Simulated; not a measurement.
# Formation energy of EuF2 in the MoSi2-type structure

Level of theory: DFT, PBE, scalar-relativistic, collinear spin; plane waves to 420 eV with PAW datasets, Γ-centred 14×14×14 mesh, 0.05 eV Gaussian smearing. The datasets are the program's generated set soft_2.

The start was a prototype's sites filled with these elements. The Crystallography Open Database lists the compound in space group Fm-3m, so this is a trial structure.

The structure is tetragonal, space group I4/mmm (No. 139). Conventional cell: a = 3.396 Å, b = 3.396 Å, c = 7.457 Å, α = 90.00°, β = 90.00°, γ = 90.00°. Eu (site symmetry 4/mmm) is surrounded by 10 F at 2.54 to 2.68 Å. Around F (site symmetry 4mm) lie 1 F at 2.37 Å and 5 Eu at 2.54 to 2.68 Å. (Shells end 15 % past the nearest neighbour.)

The elements were computed in their standard states (gases as isolated molecules) with the same datasets, cutoff and functional. The compound's run is ferromagnetic, with site spin moments Eu 6.72 μB. Absolute energies hang on the potentials; compare differences alone.

Energy of the relaxed cell (3 atoms, smearing extrapolated to zero): -10388.106 eV. Elements, in eV/atom: Eu -8766.469, F -805.594.

What is the formation energy?

[-10388.106 − (1 × -8766.469 + 2 × -805.594)] / 3 = -3.48 eV/atom, or -336 kJ per mole of atoms.

The value is for 0 K, without zero-point energy and without any correction for the binding of gas molecules. Uncorrected semilocal values for oxides, chalcogenides and halides often miss by tenths of an eV an atom. A negative value shows stability against the elements alone, not against other compounds or structures.

Bader charges against formal ones: Eu +1.64 (+2), F −0.82 (−1). The cations give up 82 % of the formal charge; Bader charges stay under formal ones because the anions' density reaches into the cations' basins, though a share this high marks a strongly ionic bond.

Formal charges Eu²⁺, F⁻ leave Eu²⁺ with an open 4f⁷ shell. Exchange should fill one spin channel of a half-filled shell and leave an insulator, so a metal points to the functional or the structure. The run still finds no gap: within 0.1 eV of the Fermi level the projected states are 97 % Eu 4f.

Semilocal functionals without a Hubbard U often give a metal, as here, for f-electron compounds that are insulators. Scalar-relativistic only: spin–orbit splittings of the heavy atoms' levels are missing. The run wasn't fully tested for a lower electronic state. Site moments are of spin, integrated over atomic spheres.

Run time: the run behind this (3 atoms in its input, 2 SCF iterations) needed 53 s (wall time) on 2 threads of Arm Neoverse V2, with a peak memory of 1.2 GiB. Command: `dft run input.yaml --threads 2 --pin off --max-ram 2662MiB --backend cpu --events-out ev --progress --plain --runs-dir out`. The host was shared with other jobs. The program was a development build.
